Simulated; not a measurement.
⁷¹Ga NMR of the central transition in Ga₂Se₃ under strain

Cell: a COD entry, relaxed with PBE at fixed cell and then changed (z compressed by 3 %, ions relaxed).

```
Ga Se
1.0
     3.33000   -5.82500    0.00000
     3.33000    5.82500    0.00000
    -2.07131    0.00000    6.13982
Ga Se
4 6
Direct
  0.21729 0.72558 0.99796
  0.72558 0.21729 0.49796
  0.58626 0.41578 0.00120
  0.41578 0.58626 0.50120
  0.62459 0.09513 0.10150
  0.09513 0.62459 0.60150
  0.24552 0.40417 0.10747
  0.40417 0.24552 0.60747
  0.95024 0.79503 0.14427
  0.79503 0.95024 0.64427
```

Sites (sets of like atoms) are named by element and the number of their first atom in this list.

Computed with an electronic-structure code: DFT, PBE, plane waves and PAW, scalar-relativistic, 420 eV cutoff, Γ-centred 8×8×7 k-points, Fermi–Dirac smearing 0.02 eV.

⁷¹Ga has I = 3/2 and Q = 107.0 mb (Pyykkö 2018); at 28.2 T its Larmor frequency is ν₀ = 367.2 MHz. Only the quadrupole interaction is simulated: positions count from each site's isotropic chemical shift, and J coupling is left out, as are shift anisotropy and dipolar coupling, which fast spinning averages.

Q: Give C_Q, η, the quadrupolar product P_Q = |C_Q|(1 + η²/3)^½, the second-order isotropic shift and the breadth of the pattern (fast magic-angle spinning) for each Ga site.

A: 

```tsv
site	first shell	C_Q (MHz)	η	P_Q (MHz)	δ_QIS (ppm)	breadth (kHz)
Ga1	4 Se at 2.36–2.47 Å	-11.5	0.41	11.8	-26.0	22.1
Ga3	4 Se at 2.35–2.46 Å	-13.2	0.17	13.2	-32.5	26.8
```

δ_QIS = −(ν_Q²/30ν₀²)[I(I+1) − 3/4](1 + η²/3) × 10⁶ ppm with ν_Q = 3|C_Q|/[2I(2I−1)]; it falls as 1/B₀² in ppm, and the breadth as 1/B₀ in kHz.

The broadest static pattern spans 71 kHz. The table holds for spinning faster than that; slower spinning leaves sidebands.

At Ga3 V_zz points along its shortest bond, to Se (within 6°).

Timing: the run behind this (10 atoms in its input) took 2 min on 4 threads of AMD EPYC 9R14 (Zen 4), with a peak memory of 2.5 GiB. Command: `dft run input.yaml --threads 4 --pin off --max-ram 8192MiB --backend cpu --events-out ev --progress --plain --runs-dir out`. The host was shared, so the time is rough. The program was a development build.
